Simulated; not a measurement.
Computed with DFT PBE, scalar-relativistic, plane waves, PAW. Settings: cutoff 420 eV, Γ-centred meshes spaced at most about 0.3 Å⁻¹, and about 0.25 Å⁻¹ or finer for metals (2π included), Gaussian smearing. No spin polarisation in the final relaxations.

Temperature and zero-point effects are left out.

Compare these two cells of GaIr, each relaxed at this level.

A.

Space group F-43m (No. 216). a = 5.592 Å, b = 5.592 Å, c = 5.592 Å, α = 90.00°, β = 90.00°, γ = 90.00°
| atom | site | symmetry | x | y | z |
| --- | --- | --- | --- | --- | --- |
| Ga | 4d | -43m | 0.2500 | 0.2500 | 0.7500 |
| Ir | 4a | -43m | 0.0000 | 0.0000 | 0.0000 |

B.

Space group Fm-3m (No. 225). a = 5.074 Å, b = 5.074 Å, c = 5.074 Å, α = 90.00°, β = 90.00°, γ = 90.00°
```json
{"atom": "Ga", "site": "4b", "symmetry": "m-3m", "x": "0.5000", "y": "0.0000", "z": "0.0000"}
{"atom": "Ir", "site": "4a", "symmetry": "m-3m", "x": "0.0000", "y": "0.0000", "z": "0.0000"}
```

Question: Which would you expect to be lower, and how large is the difference?

Answer: B is lower, by 0.38 eV/atom. A has the zinc blende type, space group F-43m (No. 216), 21.9 Å³/atom and a gap of 0.08 eV on its mesh; B has the rock salt type, space group Fm-3m (No. 225), 16.3 Å³/atom and no gap. Counting all near atoms (those within 1.25 times the shortest distance at each site), A has Ga 4, Ir 4 and B has Ga 6, Ir 6. The denser one is the lower, and pressure would at first widen the difference. Even the lower one lies +0.19 eV/atom against the reference forms of the elements (uncorrected), so neither is stable at this level. Both come from invented guesses. A third cell relaxed alike, in Pm-3m, lies 0.55 eV/atom below the lower of the two. The part of the Crystallography Open Database at hand lists GaIr in space group No. 221; sharing a group (Pm-3m) doesn't make a cell the listed structure.

Spin–orbit coupling, which can matter for Ir, is left out. Kohn–Sham gaps at this level usually fall short of measured ones. Cells relaxed within their symmetry can be saddle points.

Time and hardware: 3 of the runs behind this (PBE cell relaxation; inputs of 2 atoms) took 32 to 47 s of wall time each, on one thread of Intel Xeon at 2.5 GHz (Skylake/Cascade Lake). Launch command: `dft run input.yaml --threads 1 --pin off --max-ram 2560MiB --backend cpu --events-out ev --progress --plain --runs-dir out`. The hosts were shared, so the times are rough. The program was a development build.
